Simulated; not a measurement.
Relaxed sheet of SnSeS (a trial structure of the 1T type):

```
CELL_PARAMETERS angstrom
3.74512 0.00000 0.00000
-1.87256 3.24337 0.00000
0.00000 0.00000 32.00000
ATOMIC_POSITIONS crystal
Sn 0.00000 0.00000 0.50164
S 0.33333 0.66667 0.54737
Se 0.66667 0.33333 0.45100
```

The calculation used DFT PBE+D3(BJ), scalar-relativistic, plane waves, PAW. Settings: cutoff 420 eV, Γ-centred mesh 9×9×1 on the computed 3-atom cell, Gaussian smearing of 0.02 eV; no spin polarisation. No periodic images along c.

Atoms relax at each strain; stress is positive in compression. Unstrained: gap 0.99 eV, thickness 3.084 Å.

Under strain along x (y held):

```tsv
strain (%)	ΔE (meV/cell)	σxx (N/m)	σyy (N/m)	gap	thickness (Å)
-2	10.9	1.47	0.33	0.75 eV	3.109
+2	9.8	-1.25	-0.32	0.92 eV	3.059
+5	?	?	?	?	?
```

(1) Fill in the missing row.

An odd mesh misses points on the zone edge, so a gap read on it can be too wide.

Answers

(1) ΔE (meV/cell): 56.1, σxx (N/m): -2.75, σyy (N/m): -0.77, gap: 0.84 eV, thickness (Å): 3.022.

Wall times with 3 atoms in the input, where recorded: PBE+D3(BJ) cell relaxation, 68 s; PBE+D3(BJ) relaxation (3 runs), 85 s to 2.1 min each. They ran on one thread (processor not recorded). This isn't a like-for-like benchmark. The program was a development build.
